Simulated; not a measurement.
Level of theory: DFT PBE, scalar-relativistic, plane waves, PAW. Settings: cutoff 420 eV, Γ-centred meshes spaced at most about 0.3 Å⁻¹, and about 0.25 Å⁻¹ or finer for metals (2π included), Gaussian smearing. No spin polarisation.

All energies are static (0 K, no zero-point motion).

Two relaxed structures of Bi₂Te₅:

A.

```cif
data_structure
_symmetry_space_group_name_H-M 'R-3m:H'
_symmetry_Int_Tables_number 166
_cell_length_a 4.6329
_cell_length_b 4.6329
_cell_length_c 41.0414
_cell_angle_alpha 90.000
_cell_angle_beta 90.000
_cell_angle_gamma 120.000
_cell_volume 762.88
loop_
_atom_site_label
_atom_site_type_symbol
_atom_site_symmetry_multiplicity
_atom_site_Wyckoff_symbol
_atom_site_fract_x
_atom_site_fract_y
_atom_site_fract_z
_atom_site_occupancy
Bi1 Bi 6 c 0.00000 0.00000 0.24420 1
Te1 Te 6 c 0.33333 0.66667 0.29153 1
Te2 Te 6 c 0.00000 0.00000 0.12730 1
Te3 Te 3 a 0.00000 0.00000 0.00000 1
```

B.

```cif
data_structure
_symmetry_space_group_name_H-M 'R-3m:H'
_symmetry_Int_Tables_number 166
_cell_length_a 4.6551
_cell_length_b 4.6551
_cell_length_c 38.3536
_cell_angle_alpha 90.000
_cell_angle_beta 90.000
_cell_angle_gamma 120.000
_cell_volume 719.76
loop_
_atom_site_label
_atom_site_type_symbol
_atom_site_symmetry_multiplicity
_atom_site_Wyckoff_symbol
_atom_site_fract_x
_atom_site_fract_y
_atom_site_fract_z
_atom_site_occupancy
Bi1 Bi 6 c 0.33333 0.66667 0.09425 1
Te1 Te 3 a 0.00000 0.00000 0.00000 1
Te2 Te 6 c 0.66667 0.33333 0.04504 1
Te3 Te 6 c 0.00000 0.00000 0.13630 1
```

Question: Which would you expect to be lower, and how large is the difference?

Answer: B is lower, by 15 meV/atom. A has space group R-3m (No. 166), 36.3 Å³/atom and no gap on its mesh; B has space group R-3m (No. 166), 34.3 Å³/atom and no gap. Counting Te atoms around Bi (those within 1.25 times the shortest such distance or 1.15 times the sum of covalent radii), A and B both have Bi 6. Both come from invented guesses.

For metals, differences of a few meV/atom aren't resolved. No dispersion correction is applied, so the spacing and binding between layers, chains or molecules are poorly described (R-3m at 36.3 Å³/atom, R-3m at 34.3 Å³/atom), and this can change margins and order among such cells. Spin–orbit coupling, which can matter for Bi and Te, is left out. Cells relaxed within their symmetry can be saddle points.
